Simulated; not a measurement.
input.yaml

```yaml
crystal:
  lattice:
    - [0.0, 3.1544689498, 3.1544689498]
    - [3.1544689498, 0.0, 3.1544689498]
    - [3.1544689498, 3.1544689498, 0.0]
  atoms:
    - { symbol: Cd, position: [0.125, 0.125, 0.125] }
    - { symbol: Cd, position: [0.875, 0.875, 0.875] }
hamiltonian:
  xc: lda
  pseudopotentials:
    kind: paw
    paw:
      Cd: "pseudopotentials/Cd.paw"
basis:
  ecutwfc: 420
  fft_grid_basis: typed
kpoints:
  mp_grid: { grid: [14, 14, 14], shift: [0, 0, 0] }
magnetization:
  spin_polarized: false
scf:
  occupations: { method: fermi_dirac, width: 0.1 }
output:
  write_density: true
  write_potential: true
  elf: true
  volumetric_format: npy
```

Terminal output

```
Warning: the record states the generating functional pbe (its physics header spells it `PBE`), which answers neither for hamiltonian.xc's functional nor for the lda family's — results may be inconsistent (PPs are generated against a specific XC)
Engine: dft, aarch64-unknown-linux-gnu
Pseudopotentials: kind: paw
Pseudopotential: Cd, paw, valence charge 20, recommended cutoff 420 eV (normal) 
Functional definition: SPW92
  exchange = slater_x
  correlation = pw_c
Crystal: 2 atoms, lattice volume = 62.778 Å³
Basis set: ecut = 420 eV, 1243 PW (Γ)
Bands: 24, of which v1, the nominal top of the filled ones, is band 20 counted from 1 (19 counted from 0)
Symmetry: 48 space group operations
Space group: Fd-3m (ITA 227), of the structure as read, at distance tolerance 4.0e-5 Å
k-points: 104 of 2744
Non-local potential: Cd, projectors of the file, l = 0: 3, l = 1: 2, l = 2: 2, l = 3: 1
PAW form: soft (Blöchl's): semilocal exchange-correlation on the pseudo side does not see the compensation charge
PAW frozen core: Cd, regenerated for the run's functional, and the local potential with it (the file was generated under x = pbe(κ = 0.804, μ = 0.2195149727645171), c = pbe(β = 0.06672455060314922))
PAW one-centre angular grid: Cd, 590 points (default); XC on 64 Gauss nodes
Initial density: superposition of atomic densities (neutral atoms: chi_scale 0, normalization atom), corrected by the library's trained network
Initial wavefunctions: pseudopotential atomic-orbital guess
Functional: x = slater, c = lda
SCF iter   1: F=—  HF=-16234.797523 eV  |F-HF|=—  |Δ(HF+E_count)|=         —  Δρ=7.51e-3  dr2=2.70e-2  ethr=1.77e-3  ⟨swp⟩=5.4  Hψ=9928  notcnv=0
SCF iter   2: F=—  HF=-16234.789394 eV  |F-HF|=—  |Δ(HF+E_count)|=   8.13e-3  Δρ=2.24e-3  dr2=2.32e-3  ethr=6.76e-5  ⟨swp⟩=2.0  Hψ=4360  notcnv=0
SCF iter   3: F=—  HF=-16234.788598 eV  |F-HF|=—  |Δ(HF+E_count)|=   7.96e-4  Δρ=6.38e-4  dr2=5.49e-5  ethr=5.80e-6  ⟨swp⟩=2.1  Hψ=3715  notcnv=0  defer=1
SCF iter   4: F=—  HF=-16234.788602 eV  |F-HF|=—  |Δ(HF+E_count)|=   4.27e-6  Δρ=7.97e-5  dr2=1.03e-6  ethr=1.37e-7  ⟨swp⟩=2.0  Hψ=4189  notcnv=0  defer=1
iter 5 did not close the SCF: its close was put off for the readings that it lacked (scf_convergence_deferred on its scf_iter line)
SCF iter   5: F=-16234.788603 eV  HF=-16234.788603 eV  |F-HF|=4.63e-8  |Δ(HF+E_count)|=   6.10e-7  Δρ=1.26e-5  dr2=6.38e-8  ethr=2.57e-9  ⟨swp⟩=2.0  Hψ=3746  notcnv=0  defer=1
SCF iter   6: F=-16234.788603 eV  HF=-16234.788603 eV  |F-HF|=1.91e-9  |Δ(HF+E_count)|=   1.90e-8  Δρ=2.33e-6  dr2=2.51e-9  ethr=1.60e-10  ⟨swp⟩=1.2  Hψ=6551  notcnv=0
SCF 1 converged in 6 iterations: F = -16234.788603 eV  dr2 = 2.51e-9
SCF converged after 6 iterations
Free energy (F): -16234.788603 eV
Harris-Foulkes:  -16234.788603 eV  (|F-HF|=1.91e-9)
Internal energy: -16234.756246 eV  (E = F + TS)
E sigma→0 (E₀):  -16234.772424 eV
Entropy (-TS):   -0.032357 eV (-16.178 meV/atom)
Fermi energy:    8.384502 eV
--- Per-component energies (eV) ---
  E_band       = -1028.518733
  E_kinetic    = 1011.290650
  E_local      = -7733.118958  (includes V_loc(G=0)·N_el)
  E_nonlocal   = 78.163483
  E_hartree    = 3568.691155
  E_xc         = -350.858108
  E_vxc        = -442.531493  (∫ρ·V_xc dr)
  E_paw        = -7892.483583  (= ΣΔE_a)
  E_vpaw       = -1079.699721  (= ΣTr[D̂ρ^β])
  E_aug_tail   = 0.000022  (compensation charges beyond the density's cutoff)
  E_ewald      = -4917.974045
  E_core_change = 1.533138  (= ΣΔE_core)
  E_smearing   = -0.032357  (= −TS)
  E_closure    = 0.000000  (closes the sum)
  Σ components = -16234.788603   (vs F -16234.788603, Δ=0.00e0)
--- Band table (eV; the first three rows and the last of 104) ---
  k-point 0: bands = ["-94.2773", "-94.2616", "-55.4290", "-55.4290", "-55.4290", "-55.3706", "-55.3706", "-55.3706", "-0.9421", "-0.9421", "-0.9421", "-0.8755", "-0.8755", "0.0164", "0.0164", "0.0164", "0.2684", "0.2684", "1.3470", "13.4145", "13.4145", "13.4145", "14.5537", "14.5537"]
  k-point 1: bands = ["-94.2772", "-94.2618", "-55.4292", "-55.4292", "-55.4288", "-55.3709", "-55.3704", "-55.3704", "-0.9667", "-0.9667", "-0.9406", "-0.8439", "-0.8439", "0.0031", "0.0095", "0.0095", "0.2728", "0.2728", "1.4162", "12.3761", "13.1688", "13.1688", "14.4067", "14.8215"]
  k-point 2: bands = ["-94.2767", "-94.2622", "-55.4299", "-55.4299", "-55.4280", "-55.3716", "-55.3697", "-55.3697", "-0.9988", "-0.9988", "-0.9364", "-0.7935", "-0.7935", "-0.0325", "-0.0061", "-0.0061", "0.2828", "0.2828", "1.6210", "10.9314", "12.7336", "12.7336", "14.1473", "15.2791"]
  k-point 103: bands = ["-94.2695", "-94.2695", "-55.4378", "-55.4378", "-55.3999", "-55.3999", "-55.3619", "-55.3619", "-1.1312", "-1.1312", "-0.6713", "-0.6713", "-0.3761", "-0.3761", "-0.2215", "-0.2215", "0.4296", "0.4296", "5.6197", "5.6197", "8.4005", "8.4005", "15.3229", "15.3229"]
```

Timing: the run behind this (2 atoms in its input) needed 3.4 s of wall time on 2 threads (processor not recorded). The program was a development build.
